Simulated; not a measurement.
**Relaxing Cd2Mo**

Method: DFT PBE, scalar-relativistic, plane waves, PAW.

The start puts Cd2Mo on the MoSi2 (C11b) structure type (I4/mmm, No. 139), with Cd in place of Si, at a guessed volume.

The final relaxation ran on this input, with the default PAW datasets:

```yaml
crystal:
  lattice:
    - [-1.4180752661, 1.4180752661, 7.0547981523]
    - [1.4180752661, -1.4180752661, 7.0547981523]
    - [1.4180752661, 1.4180752661, -7.0547981523]
  atoms:
    - { symbol: Cd, position: [0.6595107615, 0.6595107615, 0.0] }
    - { symbol: Cd, position: [0.3404892385, 0.3404892385, 0.0] }
    - { symbol: Mo, position: [0.0, 0.0, 0.0] }
basis:
  ecutwfc: 420
kpoints:
  mp_grid: { grid: [22, 22, 22] }
hamiltonian:
  xc: pbe
scf:
  occupations: { method: gaussian, width: 0.1 }
output:
  forces: true
  stress: true
  eigenvalues: true
relax:
  adjacent_minimum: "off"
  f_tol: 0.01
  max_steps: 80
  cell: { stress_tol: 0.05 }
```

Launched as:

```bash
dft run input.yaml --threads 1 --pin off --max-ram 2560MiB --backend cpu --events-out ev --progress --plain --runs-dir out
```

Time: 5.6 min on 1 thread of Arm Neoverse V1, with other jobs on the host, peak memory 1.2 GiB.

The program printed at the end:

```
SCF converged after 6 iterations
Free energy (F): -21463.823167 eV
Harris-Foulkes:  -21463.823167 eV  (|F-HF|=1.09e-11)
Internal energy: -21463.813643 eV  (E = F + TS)
E sigma→0 (E₀):  -21463.818405 eV
Entropy (-TS):   -0.009524 eV (-3.175 meV/atom)
Fermi energy:    17.279970 eV
--- Per-component energies (eV) ---
  E_band       = -799.573106
  E_kinetic    = 1449.106658
  E_local      = -6528.639104  (includes V_loc(G=0)·N_el)
  E_nonlocal   = 207.383322
  E_hartree    = 2981.803484
  E_xc         = -537.721865
  E_vxc        = -673.412179  (∫ρ·V_xc dr)
  E_paw        = -11363.933205  (= ΣΔE_a)
  E_vpaw       = -1217.618848  (= ΣTr[D̂ρ^β])
  E_aug_tail   = 0.000076  (compensation charges beyond the density's cutoff)
  E_ewald      = -7671.813009
  E_smearing   = -0.009524  (= −TS)
  E_closure    = 0.000000  (closes the sum)
  Σ components = -21463.823167   (vs F -21463.823167, Δ=0.00e0)
--- Forces (eV/Å), atoms counted from 1 ---
  atom   1  Cd     0.00000000     0.00000000     0.00024000
  atom   2  Cd     0.00000000     0.00000000    -0.00024000
  atom   3  Mo     0.00000000     0.00000000     0.00000000
  max |Σ_I F_I| component: 1.73e-18 eV/Å
--- Stress (GPa, compression-positive) ---
       -0.009485       0.000000       0.000000
        0.000000      -0.009485       0.000000
        0.000000       0.000000      -0.005487
  P = ⅓ Tr σ = -0.0082 GPa (-0.082 kbar)
--- Relaxed structure (4 steps of the walk, 4 accepted, 1 SCFs on fresh bases) ---
  F+E_penalty+E_count = -21463.82316749 eV   max|allowed force component| = 2.400e-4 eV/Å   (the final SCF, on the basis selected at the relaxed cell)
  cell:  # Å, volume = 56.5719 Å³
    - [-1.425484, 1.425484, 6.960113]
    - [1.425484, -1.425484, 6.960113]
    - [1.425484, 1.425484, -6.960113]
  atoms:
    - { symbol: Cd, position: [0.659373, 0.659373, 0.000000] }
    - { symbol: Cd, position: [0.340627, 0.340627, 0.000000] }
    - { symbol: Mo, position: [0.000000, 0.000000, 0.000000] }
```

Total energies depend on the potentials used, so only differences within one code and one set of settings carry meaning.

The result has space group I4/mmm (No. 139). Around Cd lie 4 Cd at 2.85 Å, 4 Mo at 3.00 Å and 4 Cd at 3.23 Å; Mo has 4 Mo at 2.85 Å and 8 Cd at 3.00 Å.

Against the elements it lies at 0.37 eV/atom. Energies over the elements count from the elements' standard structures at the same level, with no empirical corrections.

For metals, differences of a few meV/atom aren't resolved.

Symmetry constrained the relaxation, so the result can be a saddle point.